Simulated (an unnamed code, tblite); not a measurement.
## A script for GeSe (GFN2-xTB)

These are simulated results from tblite 0.8.0, not measurements. The cell was built from a prototype and was relaxed with r2SCAN in plane waves (unnamed code). Not every such cell is a known phase. All runs are without spin polarisation.

The symmetry is P6_3mc (No. 186, hexagonal); conventional cell a = 4.759 Å, c = 5.831 Å, 28.59 Å³ an atom. Ge is surrounded by 4 Se at 2.56–2.77 Å; Se is surrounded by 4 Ge at 2.56–2.77 Å.

tblite solves periodic systems at the zone centre alone, so the script builds a cluster of 2×2×2 conventional cells (32 atoms), which folds in a coarse mesh of k points.

The script, run.py:

```python
import json
from ase import Atoms
from ase.build import make_supercell
from ase.units import Bohr, GPa, Hartree
from tblite.interface import Calculator

atoms = Atoms(['Ge', 'Ge', 'Se', 'Se'],
              cell=[[4.759086, -0.0, -0.0], [-2.379543, 4.121489, 0.0], [-0.0, -0.0, 5.830677]],
              scaled_positions=[[0.333333, 0.666667, -0.031797], [0.666667, 0.333333, 0.468203], [0.333333, 0.666667, 0.406797], [0.666667, 0.333333, 0.906797]],
              pbc=True)
cluster = make_supercell(atoms, [[2, 0, 0], [0, 2, 0], [0, 0, 2]])
calc = Calculator('GFN2-xTB', cluster.numbers, cluster.positions / Bohr, lattice=cluster.cell[:] / Bohr, periodic=cluster.pbc)
calc.set('temperature', 0.02 / Hartree)
calc.set('max-iter', 150)
res = calc.singlepoint()
levels = res.get('orbital-energies') * Hartree
nv = round(res.get('orbital-occupations').sum() / 2)
cells = len(cluster) // len(atoms)
out = {'energy_per_cell': res.get('energy') * Hartree / cells, 'homo': levels[nv - 1], 'lumo': levels[nv],
       'stress': (-res.get('virial') * Hartree / cluster.get_volume() / GPa).tolist(), 'charges': res.get('charges')[:len(atoms)].tolist(), 'electrons': 2 * nv / cells}
json.dump(out, open('results.json', 'w'))
for key, value in out.items():
    print(key, value)
```

Command: `python run.py`.

The log:

```
------------------------------------------------------------
  cycle        total energy    energy error   density error
------------------------------------------------------------
      1     -82.11262646005  -8.2187714E+01   3.6906421E-01
      2     -73.95256030792   8.1600662E+00   3.2549853E-01
      3     -75.99963148545  -2.0470712E+00   4.5718371E-01
      4     -79.42810882179  -3.4284773E+00   3.0618656E-01
      5     -82.33185876279  -2.9037499E+00   1.5009506E-01
      6     -83.19520145510  -8.6334269E-01   5.2540613E-02
      7     -83.22959942196  -3.4397967E-02   4.6367161E-02
      8     -83.17625463843   5.3344784E-02   8.0497641E-02
      9     -83.22829241770  -5.2037779E-02   3.1866486E-02
     10     -83.24572295858  -1.7430541E-02   8.1076462E-03
     11     -83.24598041538  -2.5745680E-04   4.4156744E-03
     12     -83.24579804844   1.8236694E-04   7.7438647E-03
     13     -83.24684047514  -1.0424267E-03   7.4290171E-04
     14     -83.24684217068  -1.6955447E-06   5.0190338E-04
     15     -83.24684205481   1.1587179E-07   3.7379648E-04
     16     -83.24684297021  -9.1539266E-07   1.8453138E-04
     17     -83.24684413510  -1.1648900E-06   1.4098922E-05
     18     -83.24684413823  -3.1358525E-09   6.8043767E-06
------------------------------------------------------------

energy_per_cell -283.1577513944673
homo -9.143461964220734
lumo -7.185430566134995
stress [[1.709071177942444, -0.00012731663036322737, 1.558701059875266e-06], [-0.0001273166303631814, 1.7089192836335807, -8.999168812507627e-07], [1.558701059889851e-06, -8.999168812368751e-07, 6.498530085814378]]
charges [0.36042525596965547, 0.3604117318957275, -0.3604304696548597, -0.3604109395879131]
electrons 20.0
```

The cycle table is in hartree for the whole cluster, and the lines after it are in eV (the energy for one cell). The printed stress is in GPa and positive in compression, and the pressure is its mean diagonal.

GFN2-xTB gives a gap of 1.96 eV. On the same cell, plane-wave PBE (unnamed code, 6×6×4 k points and the special points) gives a gap of 0.83 eV and r2SCAN a gap of 0.91 eV; on shared hosts these took about 9.5 and 25 core-seconds on the 4-atom cell. Semilocal gaps usually lie below measured ones. xTB was fitted to molecules, so gaps, charges and pressures of solids can be far off, and the gap also depends on the size of the cluster.

The same script was run on cells scaled at fixed shape and fractional coordinates:

```csv
volume (Å³/atom),energy (meV/atom),"pressure (GPa, positive in compression)",gap (eV)
25.16,139.6,11.19,1.71
26.88,44.2,6.21,1.86
28.59,0.0,3.31,1.96
30.31,-13.5,0.21,2.02
32.02,-10.5,-0.85,2.06
```

A Birch-Murnaghan fit puts the minimum at 30.70 Å³/atom, 7.4 % above the given cell, with a bulk modulus of 23.7 GPa at fixed shape.

xTB was fitted mostly to molecules, and a small cluster samples few k points, so gaps, pressures and kinks along a curve can be far from a solid's.

Spin-orbit coupling is left out.
